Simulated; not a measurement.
An input:

```yaml
crystal:
  lattice:
    - [4.55822181, 0.0, 0.0]
    - [-2.279110905, 3.9475358836, 0.0]
    - [0.0, 0.0, 14.8442942529]
  atoms:
    - { symbol: K, position: [0.0, 1.0, 0.0] }
    - { symbol: K, position: [1.0, 1.0, 0.5] }
    - { symbol: K, position: [0.3333333333, 0.6666666667, 0.25] }
    - { symbol: K, position: [0.6666666667, 0.3333333333, 0.75] }
hamiltonian:
  xc: blyp
  pseudopotentials:
    kind: paw
    paw:
      K: "pseudopotentials/K.paw"
basis:
  ecutwfc: 420
  fft_grid_basis: typed
kpoints:
  mp_grid: { grid: [9, 9, 3], shift: [0, 0, 0] }
magnetization:
  spin_polarized: false
scf:
  occupations: { method: fermi_dirac, width: 0.1 }
  lower_state_search: "off"
output:
  stress: true
```

Terminal output

```
Engine: dft, aarch64-unknown-linux-gnu
Pseudopotentials: kind: paw
Pseudopotential: K, paw, valence charge 9, recommended cutoff 420 eV (normal) 
Functional definition: BLYP
  parameter beta = 0.0042
  parameter a = 0.04918
  parameter b = 0.132
  parameter c = 0.2533
  parameter d = 0.349
  exchange = b88_x(beta = beta)
  correlation = lyp_c(a = a, b = b, c = c, d = d)
Crystal: 4 atoms, lattice volume = 267.104 Å³
Basis set: ecut = 420 eV, 5215 PW (Γ), exchange–correlation on 64×64×200 points (8 copies of the dense FFT grid, shifted against one another)
Bands: 22, of which v1, the nominal top of the filled ones, is band 18 counted from 1 (17 counted from 0)
Symmetry: 24 space group operations
Space group: P63/mmc (ITA 194), of the structure as read, at distance tolerance 6.4e-5 Å
k-points: 24 of 243
Non-local potential: K, projectors of the file, l = 0: 3, l = 1: 2, l = 2: 2
PAW form: soft (Blöchl's): semilocal exchange-correlation on the pseudo side does not see the compensation charge
PAW frozen core: K, regenerated for the run's functional, and the local potential with it (the file was generated under x = pbe(κ = 0.804, μ = 0.2195149727645171), c = pbe(β = 0.06672455060314922))
PAW one-centre angular grid: K, 110 points (default); XC on 64 Gauss nodes
Initial density: superposition of atomic densities (neutral atoms: chi_scale 0, normalization atom), corrected by the library's trained network
Initial wavefunctions: pseudopotential atomic-orbital guess
Functional: x = b88, c = lyp
SCF iter   1: F=—  HF=-6173.891028 eV  |F-HF|=—  |Δ(HF+E_count)|=         —  Δρ=2.67e-3  dr2=8.12e-3  ethr=1.77e-3  ⟨swp⟩=7.0  Hψ=2811  notcnv=0
SCF iter   2: F=—  HF=-6173.892196 eV  |F-HF|=—  |Δ(HF+E_count)|=   1.17e-3  Δρ=1.40e-3  dr2=3.01e-3  ethr=2.25e-5  ⟨swp⟩=1.8  Hψ=813  notcnv=0
SCF iter   3: F=—  HF=-6173.894196 eV  |F-HF|=—  |Δ(HF+E_count)|=   2.00e-3  Δρ=2.43e-4  dr2=3.99e-4  ethr=8.36e-6  ⟨swp⟩=2.0  Hψ=682  notcnv=0
SCF iter   4: F=—  HF=-6173.894800 eV  |F-HF|=—  |Δ(HF+E_count)|=   6.04e-4  Δρ=1.03e-4  dr2=6.42e-5  ethr=1.11e-6  ⟨swp⟩=3.0  Hψ=919  notcnv=0
SCF iter   5: F=—  HF=-6173.894959 eV  |F-HF|=—  |Δ(HF+E_count)|=   1.59e-4  Δρ=3.21e-5  dr2=6.58e-6  ethr=1.78e-7  ⟨swp⟩=2.6  Hψ=946  notcnv=0
SCF iter   6: F=—  HF=-6173.894983 eV  |F-HF|=—  |Δ(HF+E_count)|=   2.38e-5  Δρ=1.47e-5  dr2=1.30e-6  ethr=1.83e-8  ⟨swp⟩=2.9  Hψ=714  notcnv=0
SCF iter   7: F=-6173.894986 eV  HF=-6173.894986 eV  |F-HF|=3.25e-7  |Δ(HF+E_count)|=   3.55e-6  Δρ=4.25e-6  dr2=7.48e-8  ethr=2.78e-10  ⟨swp⟩=3.0  Hψ=2364  notcnv=0
SCF 1 converged in 7 iterations: F = -6173.894986 eV  dr2 = 7.48e-8
SCF converged after 7 iterations
Free energy (F): -6173.894986 eV
Harris-Foulkes:  -6173.894986 eV  (|F-HF|=3.25e-7)
Internal energy: -6173.793558 eV  (E = F + TS)
E sigma→0 (E₀):  -6173.844272 eV
Entropy (-TS):   -0.101429 eV (-25.357 meV/atom)
Fermi energy:    2.614456 eV
--- Per-component energies (eV) ---
  E_band       = -546.309859
  E_kinetic    = 1009.314171
  E_local      = -2932.999146  (includes V_loc(G=0)·N_el)
  E_nonlocal   = 54.947787
  E_hartree    = 1041.807215
  E_xc         = -529.360753
  E_vxc        = -643.644763  (∫ρ·V_xc dr)
  E_paw        = -3156.880409  (= ΣΔE_a)
  E_vpaw       = -117.547071  (= ΣTr[D̂ρ^β])
  E_aug_tail   = -0.000012  (compensation charges beyond the density's cutoff)
  E_ewald      = -1660.695574
  E_core_change = 0.073163  (= ΣΔE_core)
  E_smearing   = -0.101429  (= −TS)
  E_closure    = -0.000000  (closes the sum)
  Σ components = -6173.894986   (vs F -6173.894986, Δ=0.00e0)
--- Stress (GPa, compression-positive) ---
        0.507081      -0.000000       0.000000
        0.000000       0.507081       0.000000
        0.000000       0.000000       0.580292
  P = ⅓ Tr σ = 0.5315 GPa (5.315 kbar)
```

Launched by

```sh
dft run input.yaml --threads 2 --pin off --max-ram 5120MiB --backend cpu --events-out ev --progress --plain --runs-dir out
```

On 2 threads of Arm Neoverse V1 (shared host) this took about 3.6 s of wall time and 6.9 s of CPU time.
